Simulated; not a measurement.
The elements of this relaxed trial crystal are hidden behind letters.

```
lattice vectors (Å)
   2.8918    0.0000    0.0000
  -1.4459    2.5043    0.0000
   0.0000    0.0000   14.0800
fractional positions
X 0.3333 0.6667 0.1745
X 0.6667 0.3333 0.3372
X 0.6667 0.3333 0.8255
X 0.3333 0.6667 0.6628
X 0.0000 0.0000 0.5000
Z 0.0000 0.0000 0.0000
```

Method: DFT PBE, scalar-relativistic, plane waves, PAW. The final run on the 6-atom cell used 420 eV, a Γ-centred 12×12×4 mesh, 0.10 eV smearing and no spin polarisation.

```
Space group                                : P-3m1 (No. 164)
Conventional cell                          : a = 2.892 Å, c = 14.080 Å
Volume per atom                            : 16.99 Å³
Density                                    : 3.42 g/cm³
Energy over the elements                   : +0.08 eV/atom
Gap on the 12×12×4 mesh of the 6-atom cell : 0 eV (a metal)
```

Energies are uncorrected and count from the elements' standard states at the same level.

Question: X is a p-block element of period 3 and Z is a p-block element of period 4. Which elements are they?

Answer: X = Al, Z = As, so the formula is Al5As. Density times volume gives a mean mass of 3.42 × 16.99/1.6605 = 35.0 u per atom, and this set has 35.0 u. Al on a site of symmetry 3m has 9 Al at 2.83–2.89 Å and 3 As at 2.97 Å; Al on a second site of symmetry 3m has 12 Al at 2.83–2.89 Å; As is surrounded by 6 As at 2.89 Å and 6 Al at 2.97 Å; 1 more site not described. Other sets within the hints have nearly the same mass, so mass alone doesn't settle it; this one was computed.

Symmetry constrained the relaxation, so the result can be a saddle point. Another cell of the same search, in Pmm2, lies 100 meV/atom lower, so this cell isn't the stable form at this level.

Time and hardware: 3 of the runs behind this (PBE cell relaxation; inputs of 6 to 12 atoms) needed 26 s to 16 min of wall time each, on one thread of Intel Xeon at 2.5 GHz (Skylake/Cascade Lake). Launch command: `dft run input.yaml --threads 1 --pin off --max-ram 2560MiB --backend cpu --events-out ev --progress --plain --runs-dir out`. The hosts were shared, and the program was a development build.
